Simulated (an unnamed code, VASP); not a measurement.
## Fe in VASP and in the unnamed code

```
CELL_PARAMETERS angstrom
3.22097 0.00000 0.00000
-1.61048 2.78944 0.00000
0.00000 0.00000 5.31460
ATOMIC_POSITIONS crystal
Fe 0.33333 0.66667 0.43750
Fe 0.66667 0.33333 0.93750
Fe 0.66667 0.33333 0.56250
Fe 0.33333 0.66667 0.06250
```

Alike in both runs: task relaxation of cell and atoms; functional PBEsol; k mesh 6 × 6 × 4; occupations gaussian, width 0.1 eV; no spin polarisation.

|  | VASP | unnamed code |
| --- | --- | --- |
| version | VASP 6.6.1 | unnamed code |
| potentials or method | VASP PAW PBE potentials, release 64 (Fe) | scalar-relativistic, plane waves, PAW |
| plane-wave cutoff (eV) | 600 | 420 |
| valence electrons in the cell | 32 | 64 |

VASP gave:

- gap on the k mesh at the Fermi level, each at its own relaxed structure (eV): none
- relaxed volume (Å³/atom): 13.71
- relaxed cell length with the largest relative difference (Å): 5.567
- energy change over the relaxation (meV/atom): -155

Problem. What did the unnamed code give for the same quantities?

Solution. gap on the k mesh at the Fermi level, each at its own relaxed structure (eV): none; relaxed volume (Å³/atom): 13.45; relaxed cell length with the largest relative difference (Å): 4.809; energy change over the relaxation (meV/atom): -276.

A gap of «none» marks a metal or a gap that the smearing closes. One of these differences is far larger than is usual between the two programs; its cause wasn't traced. The two sets of potentials don't hold the same shells in valence.

Caveats: the k mesh is coarse (spacing up to 0.38 Å⁻¹), so the values aren't converged; the PAW data sets were made with another functional, which shifts forces and pressure a little (VASP); the run has no spin polarisation. Spin polarisation is off, so any magnetic state and its effect on volume and gap are missing.
